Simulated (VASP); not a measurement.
# EuO (Fm-3m) in VASP: further runs, part 2 of 2

VASP 6.6.1.

### Step 3. Single point, r2SCAN, collinear spin, ferromagnetic start (16.08 Å³/atom)

Contents of POSCAR:

```
EuO
1.0
    0.0000000000      2.5238312290      2.5238312290
    2.5238312290      0.0000000000      2.5238312290
    2.5238312290      2.5238312290      0.0000000000
Eu O
1 1
Direct
    0.0000000000      0.0000000000      0.0000000000
    0.5000000000      0.5000000000      0.5000000000
```

Contents of INCAR.step1:

```
SYSTEM = EuO
  PREC = Accurate
  ENCUT = 800
  ISMEAR = 0
  SIGMA = 0.05
  LREAL = .False.
  LASPH = .True.
  NELM = 200
  ISPIN = 2
  MAGMOM = 7.32 0
  LMAXMIX = 6
  NBANDS = 22
  GGA = PE
  ALGO = Normal
  EDIFF = 1E-5
  LWAVE = .True.
  LCHARG = .False.
  GGA_COMPAT = .False.
```

Contents of INCAR.step2:

```
SYSTEM = EuO
  PREC = Accurate
  ENCUT = 800
  EDIFF = 1E-6
  ISMEAR = 0
  SIGMA = 0.05
  LREAL = .False.
  LASPH = .True.
  NELM = 200
  ALGO = Normal
  ISIF = 2
  LWAVE = .False.
  LCHARG = .False.
  ISPIN = 2
  MAGMOM = 7.32 0
  LORBIT = 11
  LMAXMIX = 6
  METAGGA = R2SCAN
  LMIXTAU = .True.
  NBANDS = 22
  ISTART = 1
  GGA_COMPAT = .False.
```

Contents of KPOINTS:

```
Automatic mesh
0
Gamma
  12 12 12
  0 0 0
```

Potentials or basis: VASP PAW PBE potentials, release 64 (Eu, O).

On the command line:

```
cat potpaw_PBE.64/Eu/POTCAR potpaw_PBE.64/O/POTCAR > POTCAR
cp INCAR.step1 INCAR
mpirun -np 1 vasp_std > vasp.out
cp INCAR.step2 INCAR
mpirun -np 1 vasp_std > vasp.out
```

Run time: 23 min. Hardware: 1 thread of Oxide Virtual Turin-like, shared host; peak memory 0.35 GiB.

It converged, with:

```
Free energy                                           : -51.8200 eV
Pressure                                              : -0.3 GPa
Band gap on the k mesh                                : zero (filled and empty bands overlap)
Net moment                                            : 6.97 μB per cell
Site moments                                          : Eu +6.53; O -0.11 μB
Valence electrons inside the program's atomic spheres : Eu 14.89; O 5.00
```

Levels at points of the mesh, in eV from the Fermi level:
Spin up:
| k point | band 13 | band 14 | band 15 | band 16 | band 17 | band 18 |
| --- | --- | --- | --- | --- | --- | --- |
| (0.00, 0.00, 0.00) | 0.08 | 0.08 | 0.08 | 0.23 | 1.80 | 1.80 |
| (0.50, 0.00, 0.00) | -0.30 | -0.29 | -0.27 | 2.56 | 4.76 | 4.76 |
| (0.50, 0.50, 0.00) | -0.42 | -0.28 | -0.05 | -0.05 | 4.01 | 6.21 |
Spin down:
```csv
k point,band 4,band 5,band 6,band 7,band 8,band 9,band 10,band 11,band 12,band 13
"(0.00, 0.00, 0.00)",-18.05,-18.05,-4.26,-4.26,-4.26,1.41,3.00,3.00,3.00,4.77
"(0.50, 0.00, 0.00)",-18.15,-17.05,-6.27,-5.43,-5.43,3.39,4.71,5.54,5.54,6.07
"(0.50, 0.50, 0.00)",-18.56,-18.56,-4.13,-4.13,-4.12,-0.26,5.18,5.49,5.72,5.88
```

Caveat: the PAW data sets were made with another functional, which shifts forces and pressure a little; spin-orbit coupling is left out, which moves the levels of the heavy elements; a cell with one magnetic atom can't hold antiferromagnetic order, which such compounds often take; semilocal functionals describe open f shells poorly, which spoils levels, moments and volumes. The state reached can hang on the start; a lower one may exist.

### Step 4. Single point, r2SCAN, collinear spin, ferromagnetic start (16.40 Å³/atom)

Contents of POSCAR:

```
EuO
1.0
    0.0000000000      2.5405458302      2.5405458302
    2.5405458302      0.0000000000      2.5405458302
    2.5405458302      2.5405458302      0.0000000000
Eu O
1 1
Direct
    0.0000000000      0.0000000000      0.0000000000
    0.5000000000      0.5000000000      0.5000000000
```

Contents of INCAR.step1:

```
SYSTEM = EuO
ALGO     = Normal         ! electronic algorithm
EDIFF    = 1E-5           ! SCF threshold, eV
ENCUT    = 800            ! plane-wave cutoff, eV
GGA      = PE             ! functional
GGA_COMPAT= .False.      
ISMEAR   = 0              ! smearing method
ISPIN    = 2              ! spin polarisation
LASPH    = .True.         ! aspherical terms in the spheres
LCHARG   = .False.        ! write CHGCAR
LMAXMIX  = 6              ! l up to which the mixer works
LREAL    = .False.        ! projectors in reciprocal space
LWAVE    = .True.         ! write WAVECAR
MAGMOM   = 7.32 0         ! initial moments
NBANDS   = 22             ! bands
NELM     = 200            ! most SCF steps
PREC     = Accurate       ! precision mode
SIGMA    = 0.05           ! smearing width, eV
```

Contents of INCAR.step2:

```
SYSTEM = EuO
ALGO     = Normal         ! electronic algorithm
EDIFF    = 1E-6           ! SCF threshold, eV
ENCUT    = 800            ! plane-wave cutoff, eV
GGA_COMPAT= .False.      
ISIF     = 2              ! what is computed and relaxed
ISMEAR   = 0              ! smearing method
ISPIN    = 2              ! spin polarisation
ISTART   = 1            
LASPH    = .True.         ! aspherical terms in the spheres
LCHARG   = .True.         ! write CHGCAR
LELF     = .True.         ! ELF
LMAXMIX  = 6              ! l up to which the mixer works
LMIXTAU  = .True.       
LORBIT   = 11             ! projections on sites
LREAL    = .False.        ! projectors in reciprocal space
LVHAR    = .True.       
LWAVE    = .False.        ! write WAVECAR
MAGMOM   = 7.32 0         ! initial moments
METAGGA  = R2SCAN         ! meta-GGA
NBANDS   = 22             ! bands
NELM     = 200            ! most SCF steps
PREC     = Accurate       ! precision mode
SIGMA    = 0.05           ! smearing width, eV
```

Contents of KPOINTS:

```
k-points
0
Gamma
  12 12 12
  0 0 0
```

On the command line:

```
cat potpaw_PBE.64/Eu/POTCAR potpaw_PBE.64/O/POTCAR > POTCAR
cp INCAR.step1 INCAR
mpirun -np 1 vasp_std > vasp.out
cp INCAR.step2 INCAR
mpirun -np 1 vasp_std > vasp.out
```

Wall time 23 min (1 thread of Oxide Virtual Turin-like, shared host); peak memory 0.35 GiB.

Results (log left out):

| Property | Result |
| --- | --- |
| Free energy | -51.8146 eV |
| Pressure | -2.2 GPa |
| Band gap on the k mesh | zero (filled and empty bands overlap) |
| Net moment | 6.98 μB per cell |
| Site moments | Eu +6.54; O -0.11 μB |
| Valence electrons inside the program's atomic spheres | Eu 14.88; O 5.00 |

Levels at points of the mesh, in eV from the Fermi level:
Spin up:
| k point | band 13 | band 14 | band 15 | band 16 | band 17 | band 18 |
| --- | --- | --- | --- | --- | --- | --- |
| (0.00, 0.00, 0.00) | 0.07 | 0.07 | 0.07 | 0.11 | 1.80 | 1.80 |
| (0.50, 0.00, 0.00) | -0.30 | -0.29 | -0.27 | 2.51 | 4.68 | 4.68 |
| (0.50, 0.50, 0.00) | -0.41 | -0.28 | -0.06 | -0.06 | 3.89 | 6.12 |
Spin down:
```
           k point  band 6  band 7  band 8  band 9  band 10  band 11
(0.00, 0.00, 0.00)   -4.22   -4.22   -4.22    1.28     3.00     3.00
(0.50, 0.00, 0.00)   -6.20   -5.35   -5.35    3.34     4.69     5.55
(0.50, 0.50, 0.00)   -4.13   -4.11   -4.11   -0.21     5.05     5.48
```

Caveat: the PAW data sets were made with another functional, which shifts forces and pressure a little; spin-orbit coupling is left out, which moves the levels of the heavy elements; a cell with one magnetic atom can't hold antiferromagnetic order, which such compounds often take; semilocal functionals describe open f shells poorly, which spoils levels, moments and volumes. The state reached can hang on the start; a lower one may exist.

### Step 5. Single point, r2SCAN, collinear spin, antiferromagnetic start

Contents of POSCAR:

```
EuO
1.0
    0.0000000000      2.5238312290     -2.5238312290
    0.0000000000      2.5238312290      2.5238312290
    5.0476624580      0.0000000000      0.0000000000
Eu O
2 2
Direct
    0.0000000000      0.0000000000      0.0000000000
    0.5000000000      0.5000000000      0.5000000000
    0.0000000000      1.0000000000      0.5000000000
    0.5000000000      1.5000000000      1.0000000000
```

Contents of INCAR.step1:

```
PREC = Accurate
ENCUT = 800
ISMEAR = 0
SIGMA = 0.05
LREAL = F
LASPH = T
NELM = 200
ISPIN = 2
MAGMOM = 7 -7 0 0
LMAXMIX = 6
NBANDS = 35
GGA = PE
ALGO = Normal
EDIFF = 1E-5
LWAVE = T
LCHARG = F
GGA_COMPAT = F
```

Contents of INCAR.step2:

```
PREC = Accurate
ENCUT = 800
EDIFF = 1E-6
ISMEAR = 0
SIGMA = 0.05
LREAL = F
LASPH = T
NELM = 200
ALGO = Normal
ISIF = 2
LWAVE = F
LCHARG = F
ISPIN = 2
MAGMOM = 7 -7 0 0
LORBIT = 11
LMAXMIX = 6
METAGGA = R2SCAN
LMIXTAU = T
NBANDS = 35
ISTART = 1
GGA_COMPAT = F
```

Contents of KPOINTS:

```
Automatic mesh
0
Gamma
  8 8 6
```

On the command line:

```
cat potpaw_PBE.64/Eu/POTCAR potpaw_PBE.64/O/POTCAR > POTCAR
cp INCAR.step1 INCAR
mpirun -np 1 vasp_std > vasp.out
cp INCAR.step2 INCAR
mpirun -np 1 vasp_std > vasp.out
```

It took 55 min on 1 thread of Oxide Virtual Turin-like, shared host; peak memory 0.56 GiB.

It converged, with:

```
Free energy                                           : -103.5514 eV
Pressure                                              : -0.6 GPa
Band gap on the k mesh                                : zero (filled and empty bands overlap)
Net moment                                            : 0.00 μB per cell
Site moments                                          : Eu +6.44, -6.44; O +0.04, -0.04 μB
Valence electrons inside the program's atomic spheres : Eu 14.89; O 5.00
```

Stress tensor (GPa, compression positive):
```
 0.11  0.00  0.00
 0.00 -0.96  0.00
 0.00  0.00 -0.96
```

Levels at points of the mesh, in eV from the Fermi level:
Spin up:
```csv
k point,band 21,band 22,band 23,band 24,band 25,band 26
"(0.00, 0.00, 0.00)",-0.24,-0.08,0.05,0.05,0.88,2.40
"(0.50, 0.00, 0.00)",-0.21,-0.19,-0.13,2.06,3.17,3.33
"(0.50, 0.50, 0.00)",-0.26,-0.18,-0.14,-0.14,-0.05,4.42
"(0.00, 0.00, 0.50)",-0.21,-0.05,0.02,0.02,1.21,2.54
"(0.50, 0.00, 0.50)",-0.28,-0.23,-0.19,2.90,3.07,4.86
"(0.50, 0.50, 0.50)",-0.27,-0.19,-0.18,1.87,1.87,3.00
```
Spin down:
| k point | band 20 | band 21 | band 22 | band 23 | band 24 | band 25 | band 26 | band 27 |
| --- | --- | --- | --- | --- | --- | --- | --- | --- |
| (0.00, 0.00, 0.00) | -0.24 | -0.24 | -0.08 | 0.05 | 0.05 | 0.88 | 2.40 | 2.40 |
| (0.50, 0.00, 0.00) | -0.27 | -0.21 | -0.19 | -0.13 | 2.06 | 3.17 | 3.33 | 3.86 |
| (0.50, 0.50, 0.00) | -0.41 | -0.26 | -0.18 | -0.14 | -0.14 | -0.05 | 4.42 | 4.66 |
| (0.00, 0.00, 0.50) | -0.31 | -0.21 | -0.05 | 0.02 | 0.02 | 1.21 | 2.54 | 3.39 |
| (0.50, 0.00, 0.50) | -0.30 | -0.28 | -0.23 | -0.19 | 2.90 | 3.07 | 4.86 | 4.93 |
| (0.50, 0.50, 0.50) | -0.34 | -0.27 | -0.19 | -0.18 | 1.87 | 1.87 | 3.00 | 3.00 |

Caveat: the PAW data sets were made with another functional, which shifts forces and pressure a little; spin-orbit coupling is left out, which moves the levels of the heavy elements; semilocal functionals describe open f shells poorly, which spoils levels, moments and volumes.

### Step 6. The runs side by side

| spin | cell | k mesh | gap on the mesh (eV) | pressure (GPa) | moment (μB) |
| --- | --- | --- | --- | --- | --- |
| collinear, ferromagnetic start | a = 3.569 Å, angles 60.0°, 2 atoms, atomic positions A | 12 × 12 × 12 | none | -0.3 | 6.97 |
| collinear, ferromagnetic start | a = 3.593 Å, angles 60.0°, 2 atoms, atomic positions A | 12 × 12 × 12 | none | -2.2 | 6.98 |
| collinear, antiferromagnetic start | a = 3.569, b = 3.569, c = 5.048 Å, 4 atoms, atomic positions B | 8 × 8 × 6 | none | -0.6 | 0.00 |

Alike in all rows: task single point; level r2SCAN; potentials or basis VASP PAW PBE potentials, release 64 (Eu, O); cutoff (eV) 800; smearing gaussian 0.05 eV.

Caveats: the PAW data sets were made with another functional, which shifts forces and pressure a little; spin-orbit coupling is left out, which moves the levels of the heavy elements; semilocal functionals describe open f shells poorly, which spoils levels, moments and volumes; a cell with one magnetic atom can't hold antiferromagnetic order, which such compounds often take (at least some runs).

Total energies depend on the potentials used, so only differences within one code and one set of settings carry meaning.

### Step 7. Against experiment

Step 3. Against the measured gap of EuO, 1.115 eV (optical; 300 K; a printed reference work, monograph), the calculated 0.00 eV is off by -1.11 eV. So large a miss can be the level of theory's own, or it may mean another phase, state or a wrong row. Spin-orbit coupling on Eu is left out. The value is that of r2SCAN on a finite k mesh, which can miss the band edges, without temperature or zero-point motion. The run's magnetic order (collinear spin, ferromagnetic start) needn't be the measured crystal's.

Step 5. Against the measured gap of EuO, 1.115 eV (optical; 300 K; a printed reference work, monograph), the calculated 0.00 eV is off by -1.11 eV. So large a miss can be the level of theory's own, or it may mean another phase, state or a wrong row. Spin-orbit coupling on Eu is left out. The value is that of r2SCAN on a finite k mesh, which can miss the band edges, without temperature or zero-point motion.
